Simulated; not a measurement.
**YbS: from a first guess to the relaxed rocksalt type**

First guess:

```xyz
2
Lattice="0.0000 2.6488 2.6488 2.6488 0.0000 2.6488 2.6488 2.6488 0.0000" Properties=species:S:1:pos:R:3 pbc="T T T"
Yb    0.0000    0.0000    0.0000
S     2.6488    2.6488    2.6488
```

These are results of DFT, PBE, PAW with the program's default frozen-core files, scalar-relativistic, not measurements.

Cell and atoms relax within the symmetry of the start on a 13×13×13 k mesh with 0.08 eV Fermi–Dirac smearing.

The start is built from a prototype, known or not as a phase of this compound; the cutoff is 420 eV.

Where the f shell is localised, expect the real compound to differ from this run without U.

Spin–orbit coupling is left out, though it moves levels of the heavy atoms by tenths of an eV or more.

Problem. What is the pressure of the first guess?

Solution. 13.61 GPa.

Problem. What does it relax to?

Solution. a = 5.581 Å, b = 5.581 Å, c = 5.581 Å, α = 90.00°, β = 90.00°, γ = 90.00° (conventional cell), 21.73 Å³ per atom:
Space group Fm-3m (No. 225). a = 5.581 Å, b = 5.581 Å, c = 5.581 Å, α = 90.00°, β = 90.00°, γ = 90.00°
```
atom  site  symmetry       x       y       z
  Yb    4a      m-3m  0.0000  0.0000  0.0000
   S    4b      m-3m  0.5000  0.0000  0.0000
```

Problem. How much energy does the relaxation release?

Solution. 117 meV/atom.

Run time: the run behind this (2 atoms in its input) needed 20 s on one thread (processor not recorded). The program was a development build.
